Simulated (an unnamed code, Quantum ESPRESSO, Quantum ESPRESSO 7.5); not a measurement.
# honeycomb SnTe, layer by layer

What does each added layer of honeycomb SnTe bring in screening, and what does it do to the gap?

Main program and level: Quantum ESPRESSO 7.5; plane-wave DFT, PBE, GBRV ultrasoft pseudopotentials (geometry by the unnamed code with PAW datasets; geometry under PBE and PBE-D3(BJ)).

### Step 1. The starting structure

The cell holds 2 atoms: 1 Te and 1 Sn. Cell: a = 4.180 Å, b = 4.180 Å, c = 18.690 Å, α = 90.0°, β = 90.0°, γ = 120.0°. It derives from SnTe. Vacuum lies along c.

This sheet is a model structure: its symmetry is held, and its stability is not tested here.

### Step 2. Geometry from the unnamed code, 1 layer

The geometry comes first, from a plane-wave PAW code, so that the later runs on this slab share one structure.

Input file input.yaml:

```yaml
crystal:
  lattice:
    - [4.18, 0.0, 0.0]
    - [-2.09, 3.6199861878, 0.0]
    - [0.0, 0.0, 18.69]
  atoms:
    - { symbol: Te, position: [0.6666666667, 0.3333333333, 0.454788657] }
    - { symbol: Sn, position: [0.3333333333, 0.6666666667, 0.545211343] }
kpoints:
  mp_grid: { grid: [6, 6, 1] }
hamiltonian:
  xc: pbe
scf:
  occupations: { method: fermi_dirac, width: 0.05 }
  convergence: { dr2_threshold: 1.0e-08 }
efield:
  axis: 3
  dipole_correction: true
  ramp_position: 0.97
  ramp_width: 0.04
relax:
  f_tol: 0.01
  cell: { fix: [c, alpha, beta] }
output:
  write_potential: true
  write_density: true
  volumetric_format: npy
```

Command:

```console
> dft run input.yaml --threads 4 --pin off --max-ram 8192MiB --backend cpu --events-out ev --progress --plain --runs-dir out
```

Numbers of over 12 decimals in the logs are rounded to 6 here.

The program printed:

```text
Warning: relax.cell: scf.convergence.dr2_threshold = 1e-8 eV is looser than the 2e-10 eV advised for a relaxation that steers and ends on the stress (1e-10 eV for each atom of the cell: 2). What an SCF threshold leaves in a stress goes as its square root, and in the free energy as the threshold itself, and one threshold admits the most on a small cell: [figures from the program's tests cut] Set scf.convergence.dr2_threshold to 2e-10 eV or tighter. The threshold is an SCF's pass mark: one that does not reach it within its budget of iterations ends unconverged, or closes short of it on a stop that the run arms, and scf.convergence.dr2_threshold's page says what that costs each kind of run
Engine: dft, aarch64-unknown-linux-gnu
Pseudopotentials: kind: paw
Pseudopotential: Te, paw, valence charge 16, recommended cutoff 420 eV (normal), Te.paw
Pseudopotential: Sn, paw, valence charge 14, recommended cutoff 420 eV (normal), Sn.paw
Functional definition: PBE
  parameter kappa = 0.804
  parameter beta = 0.066725
  exchange = pbe_x(kappa = kappa, mu = beta*pi^2/3)
  correlation = pbe_c(beta = beta)
Crystal: 2 atoms, lattice volume = 282.809 Å³
Basis set: ecut = 420 eV, 5469 PW (Γ), exchange–correlation on 60×60×250 points (8 copies of the dense FFT grid, shifted against one another)
Bands: 19, of which v1, the nominal top of the filled ones, is band 15 counted from 1 (14 counted from 0)
Symmetry: 6 space group operations
Space group: P3m1 (ITA 156), of the structure as read, at distance tolerance 6.6e-5 Å
k-points: 7 of 36 (time reversal used)
Non-local potential: Te, projectors of the file, l = 0: 2, l = 1: 2, l = 2: 2, l = 3: 2
Non-local potential: Sn, projectors of the file, l = 0: 2, l = 1: 2, l = 2: 2, l = 3: 2
PAW form: soft (Blöchl's): semilocal exchange-correlation on the pseudo side does not see the compensation charge
PAW one-centre angular grid: Te, 590 points (default); XC on 64 Gauss nodes
PAW one-centre angular grid: Sn, 590 points (default); XC on 64 Gauss nodes
Initial density: superposition of atomic densities (neutral atoms: chi_scale 0, normalization atom), corrected by the library's trained network
Initial wavefunctions: pseudopotential atomic-orbital guess
Functional: x = pbe(κ = 0.804, μ = 0.219515), c = pbe(β = 0.066725)
SCF iter   1: F=—  HF=-13004.496151 eV  |F-HF|=—  |Δ(HF+E_count)|=         —  Δρ=8.73e-4  dr2=5.37e-3  ethr=1.77e-3  p=0.036 e·Å  D=2.33e-2 V/Å  ΔV_dip=-0.44 eV  dr2_dipole=4.16e-5  V_vac-E_F(+/−)=3.94/4.38 eV  ⟨swp⟩=7.9  Hψ=782  notcnv=0
efield: sawtooth ramp at fractional position 0.9700 (set: `efield.ramp_position`, or a place that a band, a saddle search or an elastic batch's reference lends), width 0.0400; the density the first Hamiltonian is built on has a dipole p = 0.036 e·Å; the dipole correction subtracts the counter field D = 2.33e-2 V/Å, which shifts the + side's vacuum level by -0.44 eV against the − side's; the planar-averaged density in the ramp window peaks in size at 1.7e-5 e/Å³
preconditioner: auto → Resta (q_TF=auto, 1.877 Å⁻¹)  ε∞=1.8  [insulator: Δε(μ)=1.867 eV  Ē_g=7.895 eV  σ=0.050 eV  W_gap=1.00  n_scr=40 (ndim 8)  ℏωp=7.0 eV  f_vac=0.692  D(μ)=0.00/eV (n_scr^D=0)  ε∞_Penn≈1.8  vacuum switching on, ρ_ref=4.5e-3 e/Å³]
SCF iter   2: F=—  HF=-13004.496543 eV  |F-HF|=—  |Δ(HF+E_count)|=   3.92e-4  Δρ=4.39e-4  dr2=8.39e-4  ethr=1.79e-5  p=0.041 e·Å  D=2.64e-2 V/Å  ΔV_dip=-0.49 eV  dr2_dipole=2.43e-5  V_vac-E_F(+/−)=4.01/4.50 eV  ⟨swp⟩=2.4  Hψ=320  notcnv=0
SCF iter   3: F=—  HF=-13004.497546 eV  |F-HF|=—  |Δ(HF+E_count)|=   1.00e-3  Δρ=1.86e-4  dr2=2.20e-4  ethr=2.80e-6  p=0.045 e·Å  D=2.87e-2 V/Å  ΔV_dip=-0.54 eV  dr2_dipole=4.90e-6  V_vac-E_F(+/−)=4.03/4.56 eV  ⟨swp⟩=2.6  Hψ=235  notcnv=0
SCF iter   4: F=—  HF=-13004.498139 eV  |F-HF|=—  |Δ(HF+E_count)|=   5.94e-4  Δρ=1.48e-4  dr2=5.83e-4  ethr=7.33e-7  p=0.044 e·Å  D=2.79e-2 V/Å  ΔV_dip=-0.52 eV  dr2_dipole=1.51e-4  V_vac-E_F(+/−)=4.06/4.59 eV  ⟨swp⟩=3.0  Hψ=248  notcnv=0  recentre
SCF iter   5: F=—  HF=-13004.498065 eV  |F-HF|=—  |Δ(HF+E_count)|=   7.45e-5  Δρ=5.42e-5  dr2=1.57e-5  ethr=7.33e-7  p=0.047 e·Å  D=2.98e-2 V/Å  ΔV_dip=-0.56 eV  dr2_dipole=1.01e-6  V_vac-E_F(+/−)=4.05/4.61 eV  ⟨swp⟩=2.0  Hψ=149  notcnv=0
SCF iter   6: F=—  HF=-13004.498075 eV  |F-HF|=—  |Δ(HF+E_count)|=   1.02e-5  Δρ=1.26e-5  dr2=4.93e-7  ethr=5.23e-8  p=0.047 e·Å  D=2.99e-2 V/Å  ΔV_dip=-0.56 eV  dr2_dipole=1.95e-8  V_vac-E_F(+/−)=4.06/4.61 eV  ⟨swp⟩=2.1  Hψ=216  notcnv=0
SCF iter   7: F=—  HF=-13004.498008 eV  |F-HF|=—  |Δ(HF+E_count)|=   6.71e-5  Δρ=3.44e-6  dr2=4.60e-8  ethr=1.64e-9  p=0.047 e·Å  D=2.98e-2 V/Å  ΔV_dip=-0.56 eV  dr2_dipole=1.19e-9  V_vac-E_F(+/−)=4.06/4.61 eV  ⟨swp⟩=2.9  Hψ=238  notcnv=0
SCF iter   8: F=-13004.498008 eV  HF=-13004.498008 eV  |F-HF|=1.56e-9  |Δ(HF+E_count)|=   3.65e-8  Δρ=5.57e-7  dr2=1.27e-9  ethr=3.33e-11  p=0.047 e·Å  D=2.98e-2 V/Å  ΔV_dip=-0.56 eV  dr2_dipole=5.09e-12  V_vac-E_F(+/−)=4.06/4.61 eV  ⟨swp⟩=9.4  Hψ=783  notcnv=0
SCF 1 converged in 8 iterations: F = -13004.498008 eV  dr2 = 1.27e-9
  greatest PAW one-centre occupation: 0.998 electrons in one spin orbital (limit 2), on the Te atom at site 0 (counted from 0), in its partial waves of l = 2
relax step   1: F+E_penalty+E_count = -13004.49800805 eV  Δ(F+E_penalty+E_count) = +0.000e0 eV  max|allowed force component| = 3.542e-2 eV/Å  Δτ_max = 0.0000 Å  P = +0.003 GPa  Ω = 282.809 Å³  fix = [c, alpha, beta]  reactions: c -0.034 GPa  (8 SCF iters, accepted)
Crystal: 2 atoms, lattice volume = 283.771 Å³
Basis set: ecut = 420 eV, 5493 PW (Γ), exchange–correlation on 60×60×250 points (8 copies of the dense FFT grid, shifted against one another)
Initial density: handed on by an earlier stage of this run
Initial wavefunctions: those handed on with the density
iter 1 solved again at ethr=1.40e-6 eV; its pass at ethr=3.10e-3 eV (dr2=4.19e-4 eV) is discarded
SCF iter   1: F=—  HF=-13004.498120 eV  |F-HF|=—  |Δ(HF+E_count)|=         —  Δρ=2.09e-4  dr2=4.56e-4  ethr=1.40e-6  p=0.047 e·Å  D=2.98e-2 V/Å  ΔV_dip=-0.56 eV  dr2_dipole=5.67e-5  V_vac-E_F(+/−)=4.06/4.62 eV  ⟨swp⟩=2.1  Hψ=828  notcnv=0
[...]
SCF iter   3: F=—  HF=-13004.498271 eV  |F-HF|=—  |Δ(HF+E_count)|=   3.58e-5  Δρ=5.43e-5  dr2=1.40e-5  ethr=5.66e-7  p=0.046 e·Å  D=2.96e-2 V/Å  ΔV_dip=-0.55 eV  dr2_dipole=1.02e-6  V_vac-E_F(+/−)=4.07/4.62 eV  ⟨swp⟩=1.9  Hψ=143  notcnv=0
SCF iter   4: F=—  HF=-13004.498245 eV  |F-HF|=—  |Δ(HF+E_count)|=   2.61e-5  Δρ=1.70e-5  dr2=6.71e-7  ethr=4.66e-8  p=0.046 e·Å  D=2.97e-2 V/Å  ΔV_dip=-0.55 eV  dr2_dipole=7.38e-10  V_vac-E_F(+/−)=4.07/4.62 eV  ⟨swp⟩=2.0  Hψ=157  notcnv=0
SCF iter   5: F=—  HF=-13004.498182 eV  |F-HF|=—  |Δ(HF+E_count)|=   6.32e-5  Δρ=2.89e-6  dr2=2.54e-8  ethr=2.24e-9  p=0.046 e·Å  D=2.97e-2 V/Å  ΔV_dip=-0.55 eV  dr2_dipole=7.29e-10  V_vac-E_F(+/−)=4.07/4.62 eV  ⟨swp⟩=2.0  Hψ=166  notcnv=0
SCF iter   6: F=-13004.498182 eV  HF=-13004.498182 eV  |F-HF|=9.11e-10  |Δ(HF+E_count)|=   1.48e-8  Δρ=5.30e-7  dr2=9.80e-10  ethr=3.33e-11  p=0.046 e·Å  D=2.96e-2 V/Å  ΔV_dip=-0.55 eV  dr2_dipole=3.10e-12  V_vac-E_F(+/−)=4.07/4.62 eV  ⟨swp⟩=8.6  Hψ=768  notcnv=0
SCF 3 converged in 6 iterations: F = -13004.498182 eV  dr2 = 9.80e-10
relax step   3: F+E_penalty+E_count = -13004.49818152 eV  Δ(F+E_penalty+E_count) = -1.735e-4 eV  max|allowed force component| = 1.537e-3 eV/Å  Δτ_max = 0.0034 Å  P = +0.017 GPa  Ω = 283.377 Å³  energy of the carried Pulay correction = -2.181e-5 eV  fix = [c, alpha, beta]  reactions: c +0.001 GPa  (6 SCF iters, accepted)
Initial wavefunctions: pseudopotential atomic-orbital guess (no wavefunctions were taken with the density)
iter 1 solved again at ethr=1.25e-6 eV; its pass at ethr=3.10e-3 eV (dr2=3.75e-4 eV) is discarded
SCF iter   1: F=—  HF=-13004.497707 eV  |F-HF|=—  |Δ(HF+E_count)|=         —  Δρ=3.17e-5  dr2=8.60e-8  ethr=1.25e-6  p=0.046 e·Å  D=2.96e-2 V/Å  ΔV_dip=-0.55 eV  dr2_dipole=6.06e-11  V_vac-E_F(+/−)=4.07/4.62 eV  ⟨swp⟩=3.3  Hψ=1119  notcnv=0
efield: sawtooth ramp at fractional position 0.9700 (set: `efield.ramp_position`, or a place that a band, a saddle search or an elastic batch's reference lends), width 0.0400; the density the first Hamiltonian is built on has a dipole p = 0.046 e·Å; the dipole correction subtracts the counter field D = 2.96e-2 V/Å, which shifts the + side's vacuum level by -0.55 eV against the − side's; the planar-averaged density in the ramp window peaks in size at 1.0e-6 e/Å³
eigensolver tolerance schedule: the retry pair's looser diagonalisation over-reported the residual by 4360.71 of it (diagonalisation noise at an unbounded share of the residual, at the tolerance the schedule requests for it); recorded, not acted on — ethr = c·dr2/N_el stays at c = 1.0e-1
preconditioner: auto → Resta (q_TF=auto, 1.877 Å⁻¹)  ε∞=1.8  [insulator: Δε(μ)=1.909 eV  Ē_g=7.911 eV  σ=0.050 eV  W_gap=1.00  n_scr=40 (ndim 8)  ℏωp=7.0 eV  f_vac=0.693  D(μ)=0.00/eV (n_scr^D=0)  ε∞_Penn≈1.8  vacuum switching on, ρ_ref=4.5e-3 e/Å³]
SCF iter   2: F=—  HF=-13004.498009 eV  |F-HF|=—  |Δ(HF+E_count)|=   3.02e-4  Δρ=1.60e-5  dr2=4.01e-8  ethr=2.87e-10  p=0.046 e·Å  D=2.97e-2 V/Å  ΔV_dip=-0.55 eV  dr2_dipole=1.12e-9  V_vac-E_F(+/−)=4.07/4.62 eV  ⟨swp⟩=3.3  Hψ=304  notcnv=0
SCF iter   3: F=—  HF=-13004.498114 eV  |F-HF|=—  |Δ(HF+E_count)|=   1.05e-4  Δρ=9.74e-6  dr2=1.54e-8  ethr=1.34e-10  p=0.046 e·Å  D=2.96e-2 V/Å  ΔV_dip=-0.55 eV  dr2_dipole=2.20e-9  V_vac-E_F(+/−)=4.07/4.62 eV  ⟨swp⟩=2.6  Hψ=207  notcnv=0
SCF iter   4: F=—  HF=-13004.498184 eV  |F-HF|=—  |Δ(HF+E_count)|=   7.00e-5  Δρ=4.17e-6  dr2=2.38e-8  ethr=3.33e-11  p=0.046 e·Å  D=2.97e-2 V/Å  ΔV_dip=-0.55 eV  dr2_dipole=5.58e-9  V_vac-E_F(+/−)=4.07/4.62 eV  ⟨swp⟩=13.7  Hψ=963  notcnv=0
SCF iter   5: F=-13004.498211 eV  HF=-13004.498210 eV  |F-HF|=7.69e-7  |Δ(HF+E_count)|=   2.66e-5  Δρ=4.82e-7  dr2=5.24e-10  ethr=3.33e-11  p=0.046 e·Å  D=2.96e-2 V/Å  ΔV_dip=-0.55 eV  dr2_dipole=2.06e-12  V_vac-E_F(+/−)=4.07/4.62 eV  ⟨swp⟩=9.7  Hψ=878  notcnv=0
SCF 4 converged in 5 iterations: F = -13004.498211 eV  dr2 = 5.24e-10
relax step   4: F+E_penalty+E_count = -13004.49821101 eV  Δ(F+E_penalty+E_count) = -2.948e-5 eV  max|allowed force component| = 1.534e-3 eV/Å  Δτ_max = 0.0000 Å  P = +0.017 GPa  Ω = 283.377 Å³  fix = [c, alpha, beta]  reactions: c +0.001 GPa  stress off target by 2.43e-2 GPa on what of the cell is left free  SCF on the basis re-selected at this cell (its energy is not comparable with the rows above)  (5 SCF iters)
basis re-selected at this cell: Δ(F+E_penalty+E_count) = -2.948e-5 eV, ΔP = -0.000 GPa vs the last step (what re-selecting the basis moved, of the pressure what is left beyond the Pulay correction that the steps carried, after the strain that the cell walked since its last selection, with what the two solves' SCF thresholds leave and, on support functions, any second-order correction that the steps lacked; it is no m [...]
WARN: The input density's exchange-correlation potential varies sharply where the density is thin. Do not read a vacuum level from v_tot or v_xc, or from such a field of the output density. On a cell that repeats whose density bears no net charge and no dipole along the vacuum's axis use v_es (v_loc + v_h of the components); under efield.dipole_correction with no amplitude use v_es + v_field, which holds any external [...]
SCF converged after 5 iterations
Free energy (F): -13004.498211 eV
Harris-Foulkes:  -13004.498210 eV  (|F-HF|=7.69e-7)
Internal energy: -13004.498211 eV  (E = F + TS)
E sigma→0 (E₀):  -13004.498211 eV
Fermi energy:    -1.302801 eV
Dipole field:    D = 0.029648 V/Å  (p = 0.046429 e·Å, saw-weighted, corrected)
Work function:   Φ+ = 4.0676 eV   Φ− = 4.6217 eV
Levels:          The Fermi level and band energies are counted from a zero that moves with the ramp; work functions are not
--- Per-component energies (eV) ---
  E_band       = -670.990285
  E_kinetic    = 365.103192
  E_local      = -13542.705510  (includes V_loc(G=0)·N_el)
  E_nonlocal   = -342.826109
  E_hartree    = 6890.292162
  E_xc         = -506.205048
  E_vxc        = -198.909857  (∫ρ·V_xc dr)
  E_paw        = -8796.692757  (= ΣΔE_a)
  E_vpaw       = -732.123928  (= ΣTr[D̂ρ^β])
  E_aug_tail   = -0.000202  (compensation charges beyond the density's cutoff)
  E_efield     = 0.000688  (sawtooth field / dipole correction)
  E_vefield    = -0.114954  (∫n·V_field dr)
  E_ewald      = 2928.535371
  E_smearing   = -0.000000  (= −TS)
  E_closure    = -0.000000  (closes the sum)
  Σ components = -13004.498211   (vs F -13004.498211, Δ=0.00e0)
--- Forces (eV/Å), atoms counted from 1 ---
  atom   1  Te    -0.00000000     0.00000000    -0.00153286
  atom   2  Sn     0.00000000    -0.00000000     0.00153452
  max |Σ_I F_I| component: 1.67e-6 eV/Å
--- Stress (GPa, compression-positive) ---
        0.024341      -0.000000      -0.000000
       -0.000000       0.024341       0.000000
        0.000000       0.000000       0.001388
  P = ⅓ Tr σ = 0.0167 GPa (0.167 kbar)
--- Band table (eV; the first three rows and the last of 7) ---
  k-point 0: bands = [... 11 lower, -7.7285, -2.4882, -2.2384, -2.2384, -0.1228, 1.4790, 1.4790, 2.4602]
  k-point 1: bands = [... 11 lower, -7.7105, -3.6412, -2.6186, -2.3630, 0.1984, 1.4629, 1.7725, 2.8125]
  k-point 2: bands = [... 11 lower, -8.0009, -4.6811, -3.1923, -2.6341, -0.3290, 1.3807, 1.9214, 3.4890]
  k-point 6: bands = [... 11 lower, -8.4118, -5.1112, -3.9332, -3.1460, -0.1590, 1.5062, 2.0226, 4.8458]
--- Relaxed structure (3 steps of the walk, 2 accepted, 1 SCFs on fresh bases) ---
  F+E_penalty+E_count = -13004.49821101 eV   max|allowed force component| = 1.534e-3 eV/Å   (the final SCF, on the basis selected at the relaxed cell)
  cell:  # Å, volume = 283.3766 Å³
    - [4.184196, 0, 0]
    - [-2.092098, 3.623620, 0]
    - [0, 0, 18.69]
  atoms:
    - { symbol: Te, position: [0.666667, 0.333333, 0.454970] }
    - { symbol: Sn, position: [0.333333, 0.666667, 0.545030] }
```

Wall time 5.5 s (4 threads of Arm Neoverse V1, shared host); peak memory 0.54 GiB; 18 s of CPU time.

Relaxation path:

| step | energy less that of the first step (eV) | largest force component (eV/Å) | pressure (GPa) | volume (Å³) |
| --- | --- | --- | --- | --- |
| 1 | 0.0000 | 0.0354 | 0.00 | 282.81 |
| 2 | 0.0001 | 0.0637 | 0.05 | 283.77 |
| 3 | -0.0002 | 0.0015 | 0.02 | 283.38 |
| 4* | -0.0002 | 0.0015 | 0.02 | 283.38 |

Relaxation steps marked * repeat the geometry before them on a plane-wave basis chosen anew for their cell, so energy and pressure can jump there. Relaxation step 2 was tried and not accepted.

Forces are held to the 6 operations that the run works with; a distortion that breaks them can't arise in this run.

| cell as run | before | after | change |
| --- | --- | --- | --- |
| a (Å) | 4.180 | 4.184 | +0.1 % |
| b (Å) | 4.180 | 4.184 | +0.1 % |

Final coordinates:

```xyz
2
Lattice="4.1842 0.0000 0.0000 -2.0921 3.6236 0.0000 0.0000 0.0000 18.6900" Properties=species:S:1:pos:R:3
Te    2.0921    1.2079    8.5034
Sn    0.0000    2.4157   10.1866
```

Numbers from this step:

```
free energy                                                      : -13004.4982 eV
Fermi energy                                                     : -1.303 eV
gap by band count                                                : 1.909 eV
symmetry operations                                              : 6
dipole along the normal                                          : 0.04643 e·Å
vacuum level at the upper face over a Fermi level inside the gap : 4.068 eV
vacuum level at the lower face over a Fermi level inside the gap : 4.622 eV
```

(Continued in part 2 of 8.)

[Logs are printed without paths, hosts, clocks, repeated set-up lines and the standing remarks that a program may print on its own settings, such as how far it seeks lower states.]

[Hosts, paths, dates, database ids (printed as entryN), source tags and the programs' standing remarks are cut or masked in the printed files.]

[Maps of the electrostatic potential energy from the unnamed code leave out the sawtooth potential of an applied field or a dipole correction, so their vacuum need not be flat; planar profiles and work functions include it.]
